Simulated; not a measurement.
## Cu₃Ni: stable or not

The structure comes from a generated guess, relaxed at this level; another structure or a mixture of phases may lie lower.

Theory: DFT PBE, scalar-relativistic, plane waves, PAW. Plane waves to 420 eV, a 14×14×14 mesh through Γ for the 4-atom cell and 0.10 eV Gaussian smearing; no spin polarisation.

```yaml
crystal:
  lattice:
    - [0.00000, 2.85760, 2.85760]
    - [2.85760, 0.00000, 2.85760]
    - [2.85760, 2.85760, 0.00000]
  atoms:
    - { symbol: Cu, position: [0.75000, 0.75000, 0.75000] }
    - { symbol: Cu, position: [0.25000, 0.25000, 0.25000] }
    - { symbol: Cu, position: [0.00000, 0.00000, 0.00000] }
    - { symbol: Ni, position: [0.50000, 0.50000, 0.50000] }
```

Energies over the elements count from the elements' standard structures at the same level, with no fitted energy shifts.

Task: These tests were run: energy against the elements; phonons at Γ; elastic tensor. What do they show?

Result:

```
                       test                        result
energy against the elements                 +0.05 eV/atom
               phonons at Γ  lowest optical mode 175 cm⁻¹
             elastic tensor      least eigenvalue -14 GPa
```

It fails one test: energy against the elements. It may still be a metastable minimum. Undecided: elastic tensor (its constants aren't firm against mesh and strain step).

Trial moments died out on the coarse mesh, so the last step has no spin; another magnetic start might hold. The run for the phonons used a 14×14×14 k mesh and Fermi–Dirac smearing of 0.15 eV. The run for the elastic tensor used a 14×14×14 k mesh and Fermi–Dirac smearing of 0.15 eV.

Wall-clock times, where recorded: PBE single point (2 runs, 4 atoms), 2.6 to 11 s each; PBE cell relaxation (4 atoms), 23 s; PBE phonon run, 4.4 min; PBE elastic-constant run (4 atoms), 7.3 min. They ran on one thread of AMD EPYC 7R43 (Zen 3). Launch command: `dft run input.yaml --threads 1 --pin off --max-ram 3072MiB --backend cpu --events-out ev --progress --plain --runs-dir out`. Each time covers all that its run computed. The hosts were shared, so the times are rough. The program was a development build.
